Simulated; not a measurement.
Computed with an electronic-structure code (plane waves, PAW, 600 eV cutoff): PBEsol, scalar-relativistic, no spin polarisation, 10×10×10 k-mesh, Gaussian smearing of 0.05 eV; PAW files: the program's generated set soft_2.

A crystal of composition X2NCl, relaxed at this level of theory, gives this pattern between 10° and 80°.

Cu Kα1 powder pattern (kinematic, no thermal factors).
```csv
2θ (°),relative intensity
11.29,23
22.69,24
24.96,4
25.82,94
29.03,100
31.24,29
34.33,18
36.55,25
39.54,22
43.43,41
45.02,5
46.07,3
49.55,21
49.56,19
51.22,16
53.09,19
54.46,6
56.49,27
56.95,17
58.02,7
58.92,4
60.17,6
65.38,2
67.99,8
69.35,14
70.92,16
72.09,6
73.30,7
74.24,8
75.18,7
75.97,12
77.08,6
79.71,7
```

Problem. Which lattice and cell does the pattern come from?

Solution. Trigonal, space group R-3m (No. 166), a = 4.164 Å, b = 4.164 Å, c = 23.493 Å, α = 90.00°, β = 90.00°, γ = 120.00°. The line positions fix the lattice at most, not the space group, and lines under 1 % of the strongest aren't listed; this is the group of the computed cell.

A compound X2NCl has these computed properties.

```yaml
Band_gap: 0.76 eV
Smallest_direct_gap: 0.85 eV
Formation_energy_from_the_elements_0_K_uncorrected: -1.22 eV/atom
```

Sites: X on 6c, Cl on 3a, N on 3b.

Problem. Which element is X?
A. Th
B. Ra
C. Ac
D. Fr

Solution. B. X is Ra, so the compound is Ra2NCl.

This is a trial structure made by placing the elements on a prototype's sites, so it needn't be the stable form.

Kohn–Sham gaps of semilocal functionals lie under measured ones, often by a third or more. These numbers lack spin–orbit coupling.

Run time: the PBEsol single point behind this (4 atoms in its input) needed 78 s on 4 threads (processor not recorded). The program was a development build.
